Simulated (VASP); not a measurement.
A run of VASP 6.6.1 is set up as follows.

INCAR

```
ALGO = Normal
DIPOL = 0.5 0.5 0.379
EDIFF = 1E-6
ENCUT = 520
GGA = PE
IDIPOL = 3
ISIF = 2
ISMEAR = 1
IVDW = 12
LASPH = T
LCHARG = F
LDIPOL = T
LREAL = F
LWAVE = F
NBANDS = 31
NELM = 100
PREC = Accurate
SIGMA = 0.05
```

File KPOINTS:

```
k-points
0
Gamma
  9 9 1
```

File POSCAR:

```
HfS2
1.0
    3.6183568461      0.0000000000      0.0000000000
   -1.8091784231      3.1335889487      0.0000000000
    0.0000000000      0.0000000000     23.3218295060
Hf S
2 4
Direct
    0.0000000000      0.0000000000      0.2553445524
    0.0000000000      1.0000000000      0.5034833567
    0.3333333333      0.6666666667      0.3175984136
    0.6666666667      0.3333333333      0.1929522724
    0.3333333333      1.6666666667      0.5658695424
    0.6666666667      1.3333333333      0.4412298391
```

Potentials or basis: VASP PAW PBE potentials, release 64 (Hf_pv, S).

Command:

```bash
$ cat potpaw_PBE.64/Hf_pv/POTCAR potpaw_PBE.64/S/POTCAR > POTCAR
$ mpirun -np 1 vasp_std > vasp.out
```

Question: Estimate the largest force.

Answer: 0.068 eV/Å.

Question: What does it give for the dispersion energy per atom?

Answer: -0.281 eV.

Question: What does it give for the band gap on the k mesh?

Answer: 1.19 eV, indirect (least direct gap 2.04 eV).

Forces in eV/Å, atoms in the order of the input:
```
Hf   0.000  0.000 -0.001
Hf   0.000  0.000  0.001
S    0.000  0.000 -0.067
S    0.000  0.000  0.068
S    0.000  0.000 -0.068
S    0.000  0.000  0.067
```

Caveat: spin-orbit coupling is left out, which moves the levels of the heavy elements. A hybrid or GW would open this gap; PBE tends to underestimate it.

The PBE+D3(BJ) single point behind this (6 atoms in its input) took 3.7 min of wall time on one MPI rank of Intel Xeon Platinum 8559C (Emerald Rapids). The host was shared with other jobs.
